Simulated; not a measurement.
# AgPd: the cost of one run

Method: DFT PBE, scalar-relativistic, plane waves, PAW.

## (1) The system as given

It takes space group R-3m (No. 166, trigonal). The conventional cell has a = 2.824 Å, b = 2.824 Å, c = 13.903 Å, α = 90.00°, β = 90.00°, γ = 120.00°. Ag (site symmetry -3m) is surrounded by 6 Ag at 2.82 Å and 6 Pd at 2.83 Å. Pd (site symmetry -3m) is surrounded by 6 Pd at 2.82 Å and 6 Ag at 2.83 Å.

As a file:

```
CELL_PARAMETERS angstrom
1.41194 0.81519 4.63436
-1.41194 0.81519 4.63436
0.00000 -1.63037 4.63436
ATOMIC_POSITIONS crystal
Ag 0.00000 0.00000 0.00000
Pd 0.50000 0.50000 0.50000
```

This is candidate A: structure listed in a database for this formula (R-3m, No. 166).

(A quick probe on a coarse mesh, which set the mesh and smearing, is not shown.)

## (3) The relaxation (candidate A)

Contents of input.yaml:

```yaml
crystal:
  lattice:
    - [1.4119428162, 0.815185565, 4.6343553347]
    - [-1.4119428162, 0.815185565, 4.6343553347]
    - [0.0, -1.6303711301, 4.6343553347]
  atoms:
    - { symbol: Ag, position: [0.0, 0.0, 0.0] }
    - { symbol: Pd, position: [0.5, 0.5, 0.5] }
basis:
  ecutwfc: 420
kpoints:
  mp_grid: { grid: [24, 24, 24] }
hamiltonian:
  xc: pbe
scf:
  occupations: { method: gaussian, width: 0.1 }
output:
  forces: true
  stress: true
  eigenvalues: true
relax:
  adjacent_minimum: "off"
  f_tol: 0.01
  max_steps: 80
  cell: { stress_tol: 0.05 }
```

Launch:

```console
dft run input.yaml --threads 1 --pin off --max-ram 2560MiB --backend cpu --events-out ev --progress --plain --runs-dir out
```

What time and memory should one allow on 1 thread of Arm Neoverse V2, shared host?

About 3.6 min, with a peak of 1 GiB.
